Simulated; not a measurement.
**Structures of MoI₃: which is lowest?**

Plane-wave DFT with scalar-relativistic PAW potentials, cutoff 420 eV, Γ-centred meshes chosen by cell and gap, Gaussian smearing with energies taken to zero width. Every cell was relaxed (cell and atoms) in a run of its own, within the symmetry of its start. Functional: PBE.

Relaxed structures (starts from databases or built by putting these elements on another compound's sites):
A. P6/mmm, 4 atoms in the computed cell, a = 5.493 Å, c = 5.643 Å; sites (symmetry × multiplicity) Mo 6/mmm × 1, I -6m2 × 2 + 6/mmm × 1; start: built
B. Pm-3m, 4 atoms in the computed cell, a = 5.649 Å; sites (symmetry × multiplicity) Mo m-3m × 1, I 4/mm.m × 3; start: built

**Question.** Rank them by energy. Could pressure change the order?

**Answer.**
| structure | group | E − E(lowest) (meV/atom) | V (Å³/atom) | gap on mesh (eV) |
| --- | --- | --- | --- | --- |
| B | Pm-3m | 0.0 | 45.06 | 0.00 |
| A | P6/mmm | 186 | 36.86 | 0.00 |

B is lowest, 186 meV/atom under A. A is denser by 8.21 Å³/atom, so pressure favours it: ΔE/ΔV, with ΔE in eV and 1 eV/Å³ = 160.2 GPa, gives about 3.6 GPa for equal enthalpy if both cells were rigid, a rough figure since the two compress differently. Other structures may lie lower than all of these, and vibrations aren't counted.

Spin-orbit coupling is left out, which matters for the bands of heavy elements. Magnetic cells started from one order each; another order can shift an energy by tens of meV per atom.

Cost: of two timed runs behind this (PBE cell relaxation; inputs of 4 atoms), the shorter took 84 s of wall time and the longer 3.3 min, on one thread of Arm Neoverse V1. Launch command: `dft run input.yaml --threads 1 --pin off --max-ram 2560MiB --backend cpu --events-out ev --progress --plain --runs-dir out`. The hosts were shared, and the program was a development build.
